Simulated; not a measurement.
An ordered 8-atom cell of In4SbN3 on the zincblende lattice (Pmm2), relaxed with r2SCAN. Space group Pmm2 (No. 25), orthorhombic; conventional cell a = 3.638 Å, b = 7.851 Å, c = 5.352 Å, 19.11 Å³ an atom. Around N lie 4 In at 2.19–2.28 Å; around In lie 3 N at 2.17–2.19 Å and 1 Sb at 2.75 Å; around N lie 4 In at 2.17–2.20 Å; around In lie 4 N at 2.20–2.23 Å; around Sb lie 4 In at 2.75–2.81 Å; around In lie 2 N at 2.28 Å and 2 Sb at 2.81 Å.

```yaml
crystal:
  lattice:
    - [3.63764, 0.00000, 0.00000]
    - [0.00000, 7.85148, 0.00000]
    - [0.00000, 0.00000, 5.35163]
  atoms:
    - { symbol: N, position: [0.00000, 0.21818, 0.01009] }
    - { symbol: In, position: [0.50000, 0.20238, 0.78427] }
    - { symbol: N, position: [0.50000, 0.00000, 0.50893] }
    - { symbol: In, position: [0.00000, 0.00000, 0.27745] }
    - { symbol: N, position: [0.00000, 0.78182, 0.01009] }
    - { symbol: In, position: [0.50000, 0.79762, 0.78427] }
    - { symbol: Sb, position: [0.50000, 0.50000, 0.51252] }
    - { symbol: In, position: [0.00000, 0.50000, 0.11237] }
```

The questions ask for values computed with an electronic-structure code on this geometry. All values are calculated for a non-magnetic cell, which may be hypothetical.

Given (8×4×6 mesh): PBE gives no gap: the lowest nominally empty band dips 1.42 eV below the top of the last filled one (its bottom at U, the top at Z–U (0.10 of the way from Z)), so the cell is a metal or semimetal at this level.

**Question.** Estimate the gap with PBE+SOC on 8×4×6.

**Answer.** PBE+SOC gives no gap: the lowest nominally empty band dips 1.39 eV below the top of the last filled one (its bottom at U, the top at Z–U (0.10 of the way from Z)), so the cell is a metal or semimetal at this level.

**Question.** Estimate the gap with r2SCAN on 8×4×6.

**Answer.** r2SCAN gives no gap: the lowest nominally empty band dips 1.39 eV below the top of the last filled one (its bottom at U, the top at Z), so the cell is a metal or semimetal at this level.

**Question.** What do these levels agree on?

**Answer.** No level opens a gap, but no hybrid is among them, and semilocal functionals can close a real gap.

Only the levels marked +SOC include spin-orbit coupling.

Run times: 5 timed runs behind this (inputs of 8 atoms) took 29 s to 2.1 min of wall time each (median 92 s), on 4 threads of Arm Neoverse V1. Of these: PBE band structure, 29 s; r2SCAN single point, 41 s; r2SCAN relaxation, 92 s; PBE relaxation, 1.7 min. Launch command: `dft run input.yaml --threads 4 --pin off --max-ram 6451MiB --backend cpu --events-out ev --progress --plain --runs-dir out`. The times give a sense of scale, and aren't a controlled comparison. The hosts were shared with other jobs. The program was a development build.
